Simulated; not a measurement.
Put Tl2Zn in P6_3/mmc (No. 194): Zn on 2c; Tl on 2d and 2a. A trial structure of Tl2Zn was built thus: species swapped into a database cell of Gd2Tl, with Tl on the Gd sites and Zn on the Tl sites.

Theory: DFT PBE, scalar-relativistic, plane waves, PAW. Cutoff 420 eV, Γ-centred mesh, Gaussian smearing, no spin polarisation.

The zero of energy is the elements' standard structures at the same level; no fitted shifts are applied.

Task: Which cell and coordinates does it relax to?

Result:

Space group P6_3/mmc (No. 194). a = 5.289 Å, b = 5.289 Å, c = 6.729 Å, α = 90.00°, β = 90.00°, γ = 120.00°
| atom | site | symmetry | x | y | z |
| --- | --- | --- | --- | --- | --- |
| Zn | 2c | -6m2 | 0.3333 | 0.6667 | 0.2500 |
| Tl | 2d | -6m2 | 0.3333 | 0.6667 | 0.7500 |
| Tl | 2a | -3m. | 0.0000 | 0.0000 | 0.0000 |

It has the Ni2In type. Around Zn lie 3 Tl at 3.05 Å and 8 Tl at 3.36–3.49 Å; around Tl on a site of symmetry -6m2 lie 3 Zn at 3.05 Å, 2 Zn at 3.36 Å and 6 Tl at 3.49 Å; around Tl on a site of symmetry -3m lie 8 Tl at 3.36–3.49 Å and 6 Zn at 3.49 Å. Another local minimum with the same sites may exist.

Task: And its energy and gap?

Result: The formation energy is +0.16 eV/atom and the gap on the 6×6×6 mesh of the 6-atom cell is 0 eV (a metal). It can't be a ground state, since the elements alone are lower.

The last run used Gaussian smearing of 0.10 eV. These runs have no spin–orbit coupling, which can matter for Tl. Symmetry constrained the relaxation, so the result can be a saddle point. Another cell of the same search, in P-1, lies 87 meV/atom lower, so this cell isn't the stable form at this level.

Timing: 3 of the runs behind this (PBE cell relaxation; inputs of 6 to 12 atoms) took 7.2 s to 6.3 min of wall time each, on 1 to 4 threads of Intel Xeon 6975P-C (Granite Rapids). Launch command of the longest: `dft run input.yaml --threads 4 --pin off --max-ram 10240MiB --backend cpu --events-out ev --progress --plain --runs-dir out`. The hosts were shared, so the times are rough. The program was a development build.
